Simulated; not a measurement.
Theory: DFT PBE, scalar-relativistic, plane waves, PAW. Settings: cutoff 420 eV, Γ-centred meshes spaced at most about 0.3 Å⁻¹, and about 0.25 Å⁻¹ or finer for metals (2π included), Gaussian smearing. No spin polarisation.

These are static total energies at zero pressure.

Problem. Order these relaxed structures of Si₂As by energy, lowest first, with the energy over the lowest of them.
A. Space group Fm-3m (No. 225), cubic, a = 6.184 Å. Si is surrounded by 4 As at 2.68 Å and 6 Si at 3.09 Å; As has 8 Si at 2.68 Å.
B. Space group P4/mbm (No. 127), tetragonal, a = 6.651 Å, c = 2.539 Å. Si has 3 Si at 2.41–2.54 Å and 2 As at 2.62 Å; As has 2 As at 2.54 Å and 4 Si at 2.62 Å.
C. Space group Pmmn (No. 59), orthorhombic, a = 3.718 Å, b = 7.034 Å, c = 5.855 Å. Si is surrounded by 3 Si at 2.30–2.35 Å and 1 As at 2.38 Å; around As lie 2 Si at 2.38 Å.
D. Space group I4_1/amd (No. 141), tetragonal, a = 4.834 Å, c = 8.729 Å. Si has 3 Si at 2.44–2.52 Å, 2 As at 2.59 Å and 1 As at 3.10 Å; As is surrounded by 4 Si at 2.59 Å.

Solution. D (0 meV/atom), B (78 meV/atom), C (138 meV/atom), A (455 meV/atom). Forms: D I4_1/amd; B P4/mbm; C Pmmn; A anti-fluorite type, Fm-3m. Counting As atoms around Si (those within 1.25 times the shortest such distance or 1.15 times the sum of covalent radii; a plus sign parts nearer from farther groups): D has Si 2+1; B has Si 2; C has Si 1; A has Si 4. D holds Si–Si bonds in all directions (shortest 2.44 Å); B holds Si–Si chains (shortest 2.41 Å) and As–As chains (shortest 2.54 Å); C holds Si–Si nets (shortest 2.30 Å) (bonds between like non-metal atoms; other contacts aren't counted). All come from invented guesses. Even the lowest of the cells shown lies +0.25 eV/atom against the elements.

No dispersion correction is applied, so the spacing and binding between layers, chains or molecules are poorly described (Pmmn), and this can change margins and order among such cells. In Fm-3m an odd number of electrons in the primitive cell allows no gap without spin; a larger cell or a magnetic state could open one. Cells relaxed within their symmetry can be saddle points. Some structure types and database cells were kept out of the candidates from the start, so a known form may be missing.
